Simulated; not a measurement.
# Nickel, fcc under LDA: convergence with the k-point mesh

Aim: find which k-point mesh is enough for energy and pressure and moments. The geometry was relaxed under LDA beforehand and stays fixed; 8 values are run, from 3×3×3 to 23×23×23. Wanted are the values from which on the energy stays within 10 and 1 meV/atom, and the pressure within 0.5 GPa, of the last run. Within the series other settings stay, but some runs also write fields, which adds to their time. The moments start as that relaxation left them.

Method: DFT LDA, plane waves with PAW, scalar-relativistic.

## Step 1: Starting point

It takes space group Fm-3m (No. 225, cubic). The conventional cell has a = 3.425 Å, b = 3.425 Å, c = 3.425 Å, α = 90.00°, β = 90.00°, γ = 90.00°. Around Ni (site symmetry m-3m) lie 12 Ni at 2.42 Å.

Coordinates:

```cif
data_structure
_symmetry_space_group_name_H-M 'P 1'
_symmetry_Int_Tables_number 1
_cell_length_a 2.4218
_cell_length_b 2.4218
_cell_length_c 2.4218
_cell_angle_alpha 60.000
_cell_angle_beta 60.000
_cell_angle_gamma 60.000
_cell_volume 10.04
loop_
_atom_site_label
_atom_site_type_symbol
_atom_site_fract_x
_atom_site_fract_y
_atom_site_fract_z
_atom_site_occupancy
Ni1 Ni 0.00000 0.00000 0.00000 1
```

The atoms start with moments of +0.61 μB.

## Step 2: k-mesh 3×3×3

The run at 3×3×3.

The input, input.yaml:

```yaml
crystal:
  lattice:
    - [0.0, 1.7124646296, 1.7124646296]
    - [1.7124646296, 0.0, 1.7124646296]
    - [1.7124646296, 1.7124646296, 0.0]
  atoms:
    - { symbol: Ni, position: [0.0, 0.0, 0.0], spin: 0.607 }
hamiltonian:
  xc: lda
  pseudopotentials:
    kind: paw
    paw:
      Ni: "pseudopotentials/Ni.paw"
basis:
  ecutwfc: 420
  fft_grid_basis: typed
kpoints:
  mp_grid: { grid: [3, 3, 3], shift: [0, 0, 0] }
magnetization:
  spin_polarized: true
scf:
  occupations: { method: fermi_dirac, width: 0.05 }
  lower_state_search: "off"
output:
  stress: true
```

Started as:

```sh
$ dft run input.yaml --threads 2 --pin off --max-ram 5120MiB --backend cpu --events-out ev --progress --plain --runs-dir out
```

## Step 3: k-mesh 4×4×4

The run at 4×4×4.

input.yaml, as its differences from that of step 2:

```diff
@@ -17,3 +17,3 @@
 kpoints:
-  mp_grid: { grid: [3, 3, 3], shift: [0, 0, 0] }
+  mp_grid: { grid: [4, 4, 4], shift: [0, 0, 0] }
 magnetization:
```

## Step 4: k-mesh 6×6×6

The run at 6×6×6.

input.yaml, as its differences from that of step 3:

```diff
@@ -17,3 +17,3 @@
 kpoints:
-  mp_grid: { grid: [4, 4, 4], shift: [0, 0, 0] }
+  mp_grid: { grid: [6, 6, 6], shift: [0, 0, 0] }
 magnetization:
```

## Step 5: k-mesh 8×8×8

The run at 8×8×8.

input.yaml, as its differences from that of step 4:

```diff
@@ -17,3 +17,3 @@
 kpoints:
-  mp_grid: { grid: [6, 6, 6], shift: [0, 0, 0] }
+  mp_grid: { grid: [8, 8, 8], shift: [0, 0, 0] }
 magnetization:
@@ -25 +25,5 @@
   stress: true
+  write_density: true
+  write_potential: true
+  elf: true
+  volumetric_format: npy
```

## Step 6: k-mesh 10×10×10

The run at 10×10×10.

input.yaml, as its differences from that of step 5:

```diff
@@ -17,3 +17,3 @@
 kpoints:
-  mp_grid: { grid: [8, 8, 8], shift: [0, 0, 0] }
+  mp_grid: { grid: [10, 10, 10], shift: [0, 0, 0] }
 magnetization:
```

## Step 7: k-mesh 13×13×13

The run at 13×13×13.

input.yaml, as its differences from that of step 6:

```diff
@@ -17,3 +17,3 @@
 kpoints:
-  mp_grid: { grid: [10, 10, 10], shift: [0, 0, 0] }
+  mp_grid: { grid: [13, 13, 13], shift: [0, 0, 0] }
 magnetization:
```

## Step 8: k-mesh 17×17×17

The run at 17×17×17.

input.yaml, as its differences from that of step 7:

```diff
@@ -17,3 +17,3 @@
 kpoints:
-  mp_grid: { grid: [13, 13, 13], shift: [0, 0, 0] }
+  mp_grid: { grid: [17, 17, 17], shift: [0, 0, 0] }
 magnetization:
@@ -25,5 +25 @@
   stress: true
-  write_density: true
-  write_potential: true
-  elf: true
-  volumetric_format: npy
```

## Step 9: k-mesh 23×23×23

The run at 23×23×23.

input.yaml, as its differences from that of step 8:

```diff
@@ -17,3 +17,3 @@
 kpoints:
-  mp_grid: { grid: [17, 17, 17], shift: [0, 0, 0] }
+  mp_grid: { grid: [23, 23, 23], shift: [0, 0, 0] }
 magnetization:
```

(Steps that only read results are left out.)

Q: Predict the outcome of this session. Wanted: pressure at 23×23×23.

The runs gave:

```
                                           quantity                        value
      E(σ → 0) stays within 10 meV/atom of 23×23×23                from 8×8×8 on
                   E(σ → 0) stays within 1 meV/atom  not reached before 23×23×23
                      pressure stays within 0.5 GPa             from 13×13×13 on
                               pressure at 23×23×23                    -0.29 GPa
                    CPU time, dearest over cheapest                           21
energy of a separate run on a finer mesh (26×26×26)  +0.5 meV/atom from 23×23×23
```

What this shows: At 3×3×3 the energy differs by +173.2 meV/atom and the pressure by +10.3 GPa. The error changes sign along the series: k-point sums are not variational. The energy has not settled to 1 meV/atom before the last mesh. A Fermi surface needs many points. The largest moment goes from 0.62 μB at 23×23×23 to 1.14 μB at 3×3×3. A run on a finer mesh agrees with the yardstick to 1 meV/atom. The cell taken over is 8 % smaller than the measured one (10.94 Å³/atom, COD), which weighs on all values here.

Timing: 9 timed runs behind this needed 0.3 to 6.6 s of wall time each (median 1 s), on 2 threads of Arm Neoverse V2. The hosts were shared, so the times are rough. The program was a development build.
